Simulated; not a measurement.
A set of 12 reactions (ligand exchange), with CCSD(T)/CBS values in kJ/mol:

| reaction | ΔE |
| --- | --- |
| `CSC([SiH3])S` + `F[SiH](F)S` → `F[SiH](F)S[SiH3]` + `CSCS` | -71.5 |
| `O[BH][AlH][F]` + `OBF` → `OBOBF` + `[F][AlH2]` | -148.5 |
| `C[CH2][In]([F])[Cl]` + H₂Se → `[F][In]([Cl])[SeH]` + `CC` | -118.2 |
| `F[SiH2][SiH](Cl)Cl` + `CC(=O)O` → `CC(=O)O[SiH2]F` + `Cl[SiH2]Cl` | -111.3 |
| `BNC(=N)F` + `N=C(F)S` → `B/N=C(/F)S` + `N=C(N)F` | 14.0 |
| `O[SiH](O)N[SiH](Cl)Cl` + `O[SiH](S)Cl` → `O[SiH](O)S[SiH](O)Cl` + `N[SiH](Cl)Cl` | 4.1 |
| `O[SiH2]C[SiH](O)Cl` + `N[SiH](O)Cl` → `O[Si@@H](Cl)N[Si@@H](O)Cl` + `C[SiH2]O` | -48.2 |
| `O[SiH2][SiH2]O[SiH3]` + H–F → `F[SiH2]O[SiH3]` + `O[SiH3]` | -167.6 |
| `FC[SiH2][SnH3]` + H–F → `FC[SiH2]F` + `[SnH4]` | -96.9 |
| `[SiH3][SiH2]OBCl` + NH₃ → `N[SiH2][SiH3]` + `OBCl` | 39.3 |
| `N[SiH2][SiH2]F` + HCl → `N[SiH2][SiH2]Cl` + H–F | 23.0 |
| `[F][GeH]([F])[Cl]` + HBr → `[F][GeH]([Cl])[Br]` + H–F | -16.8 |

Isolated molecules relaxed with PBE0-D4/def2-TZVP; ΔE leaves out vibrations. CCSD(T)/CBS adds triple-zeta CCSD(T) − MP2 to the extrapolated MP2 energy (def2 sets, frozen cores). This one scheme is used for every species. Functionals use def2-TZVPP. B3LYP here is the variant with VWN-RPA as its local correlation; programs differ in this. Elements past krypton have def2 core potentials. For Br, Ge, In, Se, Sn outer-core shells are correlated without core-valence functions, which leaves a few kJ/mol of doubt a bond. Scalar relativity is left out up to krypton. Each species was taken in one conformer, which may not be the lowest.

Q: Give the mean, mean absolute and largest difference (level minus CCSD(T)/CBS, kJ/mol) for: PBE-D4, r2SCAN-D4, B3LYP-D4, ωB97X-V, ωB97M-V, B2PLYP, r2SCAN, HF/def2-TZVPP, MP2/def2-TZVPP, SCS-MP2/def2-TZVPP, CCSD(T)/def2-TZVPP, SCS-MP2/def2-QZVPP, MP2/CBS(def2), CCSD/CBS(def2). (Estimate.)

A: The calculation gave: 
```json
{"level": "PBE-D4", "mean": "4.0", "mean absolute": "10.9", "largest": "29.1"}
{"level": "r2SCAN-D4", "mean": "-2.0", "mean absolute": "5.2", "largest": "-13.3"}
{"level": "B3LYP-D4", "mean": "-0.9", "mean absolute": "4.5", "largest": "-13.5"}
{"level": "ωB97X-V", "mean": "-0.3", "mean absolute": "3.8", "largest": "-11.8"}
{"level": "ωB97M-V", "mean": "-1.9", "mean absolute": "3.7", "largest": "-12.1"}
{"level": "B2PLYP", "mean": "-2.8", "mean absolute": "6.1", "largest": "-15.9"}
{"level": "r2SCAN", "mean": "-2.4", "mean absolute": "5.6", "largest": "-13.3"}
{"level": "HF/def2-TZVPP", "mean": "-9.7", "mean absolute": "17.6", "largest": "-39.6"}
{"level": "MP2/def2-TZVPP", "mean": "-2.6", "mean absolute": "3.1", "largest": "-8.4"}
{"level": "SCS-MP2/def2-TZVPP", "mean": "-2.6", "mean absolute": "5.8", "largest": "-15.1"}
{"level": "CCSD(T)/def2-TZVPP", "mean": "0.9", "mean absolute": "2.9", "largest": "-6.9"}
{"level": "SCS-MP2/def2-QZVPP", "mean": "-3.1", "mean absolute": "5.1", "largest": "-14.7"}
{"level": "MP2/CBS(def2)", "mean": "-3.5", "mean absolute": "3.7", "largest": "-6.4"}
{"level": "CCSD/CBS(def2)", "mean": "-1.0", "mean absolute": "2.2", "largest": "-5.2"}
```

The largest T1 diagnostic in the set is 0.015, for `CC(=O)O` (customary mark 0.02).

CCSD(T)/CBS is a level of theory with its own doubt, and the functionals carry their triple-zeta basis error, so these figures describe this set and don't rank the functionals.

Wall times of runs on species here (2 to 13 atoms): PBE-D4/def2-TZVPP single point (45 runs), 0.2 to 14 s each on 2 to 4 threads, plus one NVIDIA H100 GPU for 4 of the runs; r2SCAN-D4/def2-TZVPP single point (45 runs), 0.5 to 15 s each on 2 to 4 threads, plus one NVIDIA H100 GPU for 4 of the runs; B97M-V/def2-TZVPP single point (38 runs), 0.45 to 19 s each on 2 to 4 threads, plus one NVIDIA H100 GPU for one of the runs; wB97M-V/def2-TZVPP single point (45 runs), 0.55 to 20 s each on 2 to 4 threads, plus one NVIDIA H100 GPU for 4 of the runs; PBE0-D4/def2-TZVP relaxation (45 runs), 0.65 s to 3.7 min each on 2 to 4 threads, plus one NVIDIA H100 GPU for 4 of the runs; PBE0-D4/def2-TZVP vibrational analysis (36 runs), 1.2 s to 4.9 min each on 2 to 4 threads. They ran on various AMD EPYC, Arm Neoverse and Intel Xeon processors (where recorded). Some hosts and some GPUs were shared with other jobs. The program was a development build.
